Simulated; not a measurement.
# SrCu2As2 (I4/mmm): equation of state

The task here is to estimate one member of a computed series from the others.

Method: DFT PBE, scalar-relativistic, plane waves, PAW.

Spin polarisation is switched off on purpose; where the compound carries moments, volume, stiffness and gap are then not the real material's.

### Starting point

Symmetry: I4/mmm, No. 139, tetragonal system. Conventional cell: a = 4.202 Å, b = 4.202 Å, c = 11.008 Å, α = 90.00°, β = 90.00°, γ = 90.00°. Around Sr (site symmetry 4/mmm) lie 8 As at 3.29 Å and 8 Cu at 3.46 Å. Cu (site symmetry -4m2) is surrounded by 4 As at 2.49 Å. As (site symmetry 4mm) is surrounded by 4 Cu at 2.49 Å and 1 As at 2.84 Å and 4 Sr at 3.29 Å.

Coordinates:

```cif
data_structure
_symmetry_space_group_name_H-M 'I4/mmm'
_symmetry_Int_Tables_number 139
_cell_length_a 4.2019
_cell_length_b 4.2019
_cell_length_c 11.0083
_cell_angle_alpha 90.000
_cell_angle_beta 90.000
_cell_angle_gamma 90.000
_cell_volume 194.36
loop_
_atom_site_label
_atom_site_type_symbol
_atom_site_symmetry_multiplicity
_atom_site_Wyckoff_symbol
_atom_site_fract_x
_atom_site_fract_y
_atom_site_fract_z
_atom_site_occupancy
Sr1 Sr 2 a 0.00000 0.00000 0.00000 1
Cu1 Cu 4 d 0.50000 0.00000 0.25000 1
As1 As 4 e 0.50000 0.50000 0.12921 1
```

This cell comes from an earlier session at PBE: 19.436 Å³/atom at 0.01 GPa, on a 14×14×14 mesh.

Volume factors to run: 0.980, 1.020, 0.960, 1.040.

The first run:

File input.yaml:

```yaml
crystal:
  lattice:
    - [-2.0868306171, 2.0868306171, 5.4672246487]
    - [2.0868306171, -2.0868306171, 5.4672246487]
    - [2.0868306171, 2.0868306171, -5.4672246487]
  atoms:
    - { symbol: Sr, position: [0.0, 0.0, 0.0] }
    - { symbol: Cu, position: [0.25, 0.75, 0.5] }
    - { symbol: Cu, position: [0.75, 0.25, 0.5] }
    - { symbol: As, position: [0.6292110886, 0.6292110886, 0.0] }
    - { symbol: As, position: [0.3707889114, 0.3707889114, 0.0] }
basis:
  ecutwfc: 420
  ecutrho_ratio: 4
kpoints:
  mp_grid: { grid: [14, 14, 14] }
hamiltonian:
  xc: pbe
scf:
  occupations: { method: gaussian, width: 0.05 }
output:
  forces: true
  stress: true
  eigenvalues: true
relax:
  f_tol: 0.01
  max_steps: 40
  cell: { stress_tol: 0.1, fix: [volume] }
```

The run is started by

```bash
dft run input.yaml --threads 1 --pin off --max-ram 2560MiB --backend cpu --events-out ev --progress --plain --runs-dir out
```

Steps of the session up to this table: Volume × 0.980; Scaling the volume by 1.020; At 0.960 of the relaxed volume; Scaling the volume by 1.040.

One table of the session follows, with a row left open; its other results are not shown here.

It belongs to the step «Energy and pressure against volume». 

```
volume (Å³/atom)  energy (meV/atom)  pressure (GPa)
          18.658               7.01            2.99
          19.047                  ?               ?
          19.436               0.00            0.01
          19.825               1.51           -1.23
          20.213               5.82           -2.31
```

Q: Estimate the row for volume (Å³/atom) = 19.047 from the others.

Worked estimate for «energy (meV/atom)». A straight line through the neighbours (18.658, 7.01) and (19.436, 0.00) gives 7.01 + (0.00 − 7.01) × (19.047 − 18.658) / (19.436 − 18.658) = 3.51; a parabola fitted to 3 rows on both sides gives 1.83.

The run gave: energy (meV/atom): 1.70; pressure (GPa): 1.42. In «energy (meV/atom)» the line misses by +1.81 and the parabola by +0.13.

Run times: 5 of the runs behind this (inputs of 5 atoms) took 4.8 to 6.6 min of wall time each (median 5 min), on one thread of Arm Neoverse V1. The hosts were shared, and the program was a development build.
